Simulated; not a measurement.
All numbers below come from an electronic-structure code, DFT PBE, scalar-relativistic, plane waves, PAW. All cells share a 420 eV cutoff and Γ-centred k meshes spaced at most about 0.3 Å⁻¹ (2π included). No spin polarisation.

All energies are static (0 K, no zero-point motion).

Two relaxed structures of RbIn3Cl4:

A.

```xyz
8
Lattice="4.4770 0.0000 0.0000 -2.2385 3.8772 0.0000 0.0000 0.0000 15.9483" Properties=species:S:1:pos:R:3 pbc="T T T"
Rb    0.0000    0.0000    0.0000
In    0.0000    0.0000    7.9742
In    2.2385    1.2924    4.0406
In    2.2385    1.2924   11.9077
Cl    0.0000    2.5848    2.0561
Cl    0.0000    2.5848    9.9396
Cl    0.0000    2.5848    6.0087
Cl    0.0000    2.5848   13.8923
```

B.

```xyz
8
Lattice="6.5182 0.0000 0.0000 0.0000 6.5182 0.0000 0.0000 0.0000 6.5182" Properties=species:S:1:pos:R:3 pbc="T T T"
Rb    0.0000    0.0000    0.0000
In    0.0000    3.2591    3.2591
In    3.2591    0.0000    3.2591
In    3.2591    3.2591    0.0000
Cl    3.2591    0.0000    0.0000
Cl    0.0000    3.2591    0.0000
Cl    0.0000    0.0000    3.2591
Cl    3.2591    3.2591    3.2591
```

Question: Which is lower in energy, and by how much?

Answer: B is lower, by 27 meV/atom. A has space group P-6m2 (No. 187), 34.6 Å³/atom and a gap of 2.14 eV on its mesh; B has space group Pm-3m (No. 221), 34.6 Å³/atom and a gap of 1.66 eV. Counting Cl atoms around In and Rb (those within 1.25 times the shortest such distance or 1.15 times the sum of covalent radii; the shortest distance is added where it is long for a bond), A has Rb 6, In 6 from 3.2 Å and B has Rb 6, In 6 from 3.3 Å. In A, Rb is surrounded by 6 Cl at 3.30 Å; In on a site of symmetry -6m2 has 6 Cl at 3.25 Å; Cl on its first site is surrounded by 3 In at 3.26 Å and 3 Rb at 3.30 Å; 2 more sites not described. In B, Rb is surrounded by 6 Cl at 3.26 Å; In has 6 Cl at 3.26 Å; Cl on a site of symmetry 4/mmm has 2 Rb at 3.26 Å and 4 In at 3.26 Å; 1 more site not described. Both come from invented guesses.

Kohn–Sham gaps at this level usually fall short of measured ones. Cells relaxed within their symmetry can be saddle points.
